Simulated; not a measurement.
Runs of the program on NbW. The structure is cubic, space group Fm-3m (No. 225). The conventional cell has a = 5.359 Å, b = 5.359 Å, c = 5.359 Å, α = 90.00°, β = 90.00°, γ = 90.00°. Around Nb (site symmetry m-3m) lie 6 W at 2.68 Å. W (site symmetry m-3m) is surrounded by 6 Nb at 2.68 Å. The cell was built by a generator and needn't be a form met in nature.

```csv
task,level,spin,cell,points for each segment of the path,target pressure (GPa),gap on the mesh (eV),pressure (GPa),relaxed volume (Å³/atom)
band structure,PBEsol,"SOC, no magnetisation",as given,14,-,none,-5.9,-
relaxation of cell and atoms,PBEsol,off,relaxed,-,-,none,0.0,18.57
relaxation of cell and atoms,PBEsol+D4,off,relaxed,-,-,none,0.0,(a)
relaxation of cell and atoms,PBEsol,off,relaxed to 5 GPa,-,5,none,5.0,-
relaxation of cell and atoms,PBEsol,off,relaxed,-,0,none,0.0,18.57
```

Alike in all rows: potentials or basis built-in PAW; k mesh 9 × 9 × 9; cutoff (eV) 420; smearing fermi-dirac 0.05 eV.

Question: Fill in the values left out.

Answer: (a) 18.30.

Caveats: the PAW data sets come from PBE, with cores solved anew for the run's functional, which leaves a small shift of forces and pressure; the plane-wave basis is chosen anew once the cell has moved, so the energies of steps on either side of that aren't comparable (some runs); pairwise dispersion overbinds metals, which lowers pressure and volume (some runs).

A k mesh can miss the band edges, and rows without SOC leave out spin-orbit coupling on Nb, W.

A gap of «none» marks a metal or a gap under the smearing width.

Wall-clock times with 2 atoms in the input: PBEsol cell relaxation (3 runs), 4.2 to 5.3 s each; PBEsol+D4 cell relaxation, 7 s; PBEsol band structure with spin-orbit coupling, 17 s. They ran on 2 threads of Arm Neoverse V2. Launch command: `dft run input.yaml --threads 2 --pin off --max-ram 5632MiB --backend cpu --events-out ev --progress --plain --runs-dir out`. The times give a sense of scale, and aren't a controlled comparison. The hosts were shared, so the times are rough. The program was a development build.
